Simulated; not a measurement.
**TlF3: rattling a relaxed structure**

The cell was found from a structure generator's guess, not taken from experiment.

These are results of DFT PBE, scalar-relativistic, plane waves, PAW, not measurements. Plane waves to 420 eV, a k mesh through Γ of 6×6×6 on the computed 4-atom cell and Gaussian smearing (0.02 eV); no spin polarisation.

The cell below (4 atoms, space group Pm-3m (No. 221)) is relaxed within its symmetry.

```cif
data_structure
_symmetry_space_group_name_H-M 'P 1'
_symmetry_Int_Tables_number 1
_cell_length_a 4.3664
_cell_length_b 4.3664
_cell_length_c 4.3664
_cell_angle_alpha 90.000
_cell_angle_beta 90.000
_cell_angle_gamma 90.000
_cell_volume 83.25
loop_
_atom_site_label
_atom_site_type_symbol
_atom_site_fract_x
_atom_site_fract_y
_atom_site_fract_z
_atom_site_occupancy
Tl1 Tl 0.50000 0.50000 0.50000 1
F1 F 0.50000 0.50000 0.00000 1
F2 F 0.00000 0.50000 0.50000 1
F3 F 0.50000 0.00000 0.50000 1
```

For the test a repeat of it with 8 atoms (edges 4.37, 4.37, 8.73 Å) was strained at random (σ = 1.5 % a component), the atoms were moved at random (σ = 0.05 Å), and all was relaxed again on a coarse 4×4×2 mesh (in the run’s order of axes) with 0.10 eV smearing, with no symmetry imposed.

Spin–orbit coupling, which can matter for Tl, is left out.

**Question.** Does it come back?

**Answer.** It returns, within 1 meV/atom of the unmoved cell on that mesh and with the same symmetry when read at 0.1 Å (P2/c at 0.01 Å, so small strains and shifts remain). No instability shows in this cell; modes of other wave vectors, which need another repeat, aren't tested.

Wall-clock times, where recorded: PBE single point (8 atoms), 4.7 s; PBE cell relaxation (2 runs, 4 to 8 atoms), 6.3 to 88 s each. They ran on one thread of Arm Neoverse V1. Launch command: `dft run input.yaml --threads 1 --pin off --max-ram 2560MiB --backend cpu --events-out ev --progress --plain --runs-dir out`. This isn't a like-for-like benchmark. The hosts were shared, and the program was a development build.
